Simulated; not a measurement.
The numbers come from plane-wave PAW DFT: r2SCAN, no spin polarisation, 500 eV, 5×4×4 Γ-centred k points, fermi-dirac occupations (width 0.1 eV). Nothing was relaxed.

Computed maps in the lattice plane spanned by a (left to right, 5.81 Å, 18 points from zero) and b (bottom to top, 7.23 Å, 22 points from zero), 90° apart, at height 0.867 along c. The fields are smooth PAW ones with compensation charges, not the true ones near nuclei.

Valence density. Digits on a logarithmic scale: 0 up to 0.03 e/Å³, each further digit a factor of 1.6, 9 from 1.3 e/Å³ up:
```
753223344445679999
753212233334689999
753211112224579999
653211111123467897
654321110112345676
776532111111234566
999743211122223457
999853222333333469
999853333445544469
999753334567765558
776543235689986556
444332235799997654
333221235799998643
221111235799997542
111111235679876432
101112345667654321
111123567766543211
111234799975432222
322235899996433333
433335899996444554
543335799985556776
653234567765568998
```

ELF. Ten even steps from '0' (0.00) to '9' (0.77):
```
762001222225886226
763000122125884225
874100000114786447
974100000002678889
643210000001368999
222211000000025763
001221100000012322
000122111233321221
000122112467764221
001221114788887421
222221125777788732
222210026762268852
122100036752248852
100000147874468741
000000147998887620
000001234699986310
000011222236752000
000112210022321000
211122100012212333
421122100012246776
741112210012478888
752112222223788777
```

Problem. The cell is ZnAs. Which atoms lie within 0.2 Å of this plane, and where (fractions of a and b)?

Solution. Zn at (0.45, 0.11), Zn at (0.05, 0.61), As at (0.64, 0.42), As at (0.86, 0.92). The whole cell:
```xyz
16
Lattice="5.8063 0.0000 0.0000 0.0000 7.2284 0.0000 0.0000 0.0000 7.5777" Properties=species:S:1:pos:R:3 pbc="T T T"
Zn    2.6355    0.8060    6.5721
Zn    0.2677    6.4225    2.7833
Zn    5.5386    2.8082    1.0056
Zn    3.1708    4.4202    4.7944
Zn    3.1708    6.4225    1.0056
Zn    5.5386    0.8060    4.7944
Zn    0.2677    4.4202    6.5721
Zn    2.6355    2.8082    2.7833
As    0.8245    0.6079    0.8207
As    2.0786    6.6205    4.6095
As    3.7276    3.0063    6.7570
As    4.9818    4.2221    2.9682
As    4.9818    6.6205    6.7570
As    3.7276    0.6079    2.9682
As    2.0786    4.2221    0.8207
As    0.8245    3.0063    4.6095
```

Origin: a known structure type with other elements, at an estimated volume, so it need not be a known compound.

Timing: the run behind this (16 atoms in its input) took 2.7 min of wall time on one thread (processor not recorded). The program was a development build.
